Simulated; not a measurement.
## GePd at a changed volume — ⁷³Ge nuclear quadrupole resonance

Cell: a COD entry, relaxed with PBE at fixed cell and then changed (volume scaled by 1.06, ions relaxed).

Space group Pnma (No. 62); a = 5.8954, b = 3.5493, c = 6.3818 Å.

```csv
site,Wyckoff,site symmetry,x,y,z
Ge,4c,.m.,0.8130,0.7500,0.5762
Pd,4c,.m.,0.9963,0.7500,0.1910
```

One atom of each set is listed.

The numbers come from a DFT calculation (PBE, plane waves and PAW, scalar-relativistic, 420 eV cutoff, Γ-centred 8×13×8 k-points, Fermi–Dirac smearing 0.05 eV).

⁷³Ge: I = 9/2, Q = -196.0 mb (year-2017 value). Static lattice, zero field.

Question: The simulated lines lie at 1.65, 2.39, 3.71, 4.97 MHz. What are |C_Q|, η and |V_zz| at Ge?

Answer: For I = 9/2 and η = 0 the lines are |C_Q|/24 times 1, 2, 3 and 4; η shifts the lowest up most. Here |C_Q| = 29.9 MHz, η = 0.21 and |V_zz| = 6.32 × 10²¹ V/m². The calculation gives V_zz negative; the lines don't show the sign. The site has 6 Pd at 2.53–2.69 Å, 2 Ge at 2.99 Å.

With no gap above 0.1 eV, as in a metal, the gradients can converge slowly in k. Without spin–orbit coupling (the program notes it for Pd) the gradients can shift by some per cent, and by up to a factor of two, as the program warns.

The run behind this (8 atoms in its input) needed 4.3 min (wall time) on one thread of Intel Xeon Platinum 8488C (Sapphire Rapids), with a peak memory of 1.6 GiB. Command: `dft run input.yaml --threads 1 --pin off --max-ram 3072MiB --backend cpu --events-out ev --progress --plain --runs-dir out`. The host was shared, and the program was a development build.
